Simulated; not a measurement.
# Relaxing Ag$_{2}$S in the fluorite type

First guess:

```yaml
crystal:
  lattice:
    - [0.00000, 2.82391, 2.82391]
    - [2.82391, 0.00000, 2.82391]
    - [2.82391, 2.82391, 0.00000]
  atoms:
    - { symbol: S, position: [0.00000, 0.00000, 0.00000] }
    - { symbol: Ag, position: [0.25000, 0.25000, 0.25000] }
    - { symbol: Ag, position: [0.75000, 0.75000, 0.75000] }
```

These are results of DFT, PBE, PAW with the program's default frozen-core files, scalar-relativistic, not measurements.

Cell and atoms relax within the symmetry of the start on a 11×11×11 k mesh with 0.05 eV Fermi–Dirac smearing.

The start is built from a prototype, known or not as a phase of this compound; the cutoff is 420 eV.

Question: What is the pressure of the first guess?

Answer: 41.5 GPa.

Question: What does it relax to?

Answer: a = 6.235 Å, b = 6.235 Å, c = 6.235 Å, α = 90.00°, β = 90.00°, γ = 90.00° (conventional cell), 20.20 Å³ per atom:
Space group Fm-3m (No. 225). a = 6.235 Å, b = 6.235 Å, c = 6.235 Å, α = 90.00°, β = 90.00°, γ = 90.00°
```tsv
atom	site	symmetry	x	y	z
S	4a	m-3m	0.0000	0.0000	0.0000
Ag	8c	-43m	0.2500	0.7500	0.7500
```

Question: How much energy does the relaxation release?

Answer: 495 meV/atom.

Time and hardware: the run behind this (3 atoms in its input) needed 31 s of wall time on one thread (processor not recorded). The program was a development build.
